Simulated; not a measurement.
Relaxing scandium (diamond)

Theory: DFT, RPBE, plane waves (420 eV) with PAW, scalar-relativistic. The PAW files were generated under PBE, with cores re-solved for the functional.

k-point mesh 9×9×9, Fermi-Dirac smearing 0.1 eV, no spin polarisation. Cell and atoms relax.

Starting structure:

```yaml
crystal:
  lattice:
    - [0.0, 3.2317434665, 3.2317434665]
    - [3.2317434665, 0.0, 3.2317434665]
    - [3.2317434665, 3.2317434665, 0.0]
  atoms:
    - { symbol: Sc, position: [0.125, 0.125, 0.125] }
    - { symbol: Sc, position: [0.875, 0.875, 0.875] }
hamiltonian:
  xc: rpbe
  pseudopotentials:
    kind: paw
    paw:
      Sc: "pseudopotentials/Sc.paw"
basis:
  ecutwfc: 420
  fft_grid_basis: typed
kpoints:
  mp_grid: { grid: [9, 9, 9], shift: [0, 0, 0] }
magnetization:
  spin_polarized: false
scf:
  occupations: { method: fermi_dirac, width: 0.1 }
relax:
  max_steps: 60
  f_tol: 0.01
  cell: {}
output:
  write_density: true
  write_potential: true
  elf: true
  volumetric_format: npy
```

What cell does the relaxation end in?

Fd-3m with a = 6.851 Å; 40.20 Å³ per atom against 33.75 at the start (19.1 %).

How much energy does the relaxation gain?

27.3 meV per atom.

Timing: the RPBE relaxation behind this (2 atoms in its input) took 7.2 s (wall time) on 2 threads (processor not recorded). The program was a development build.
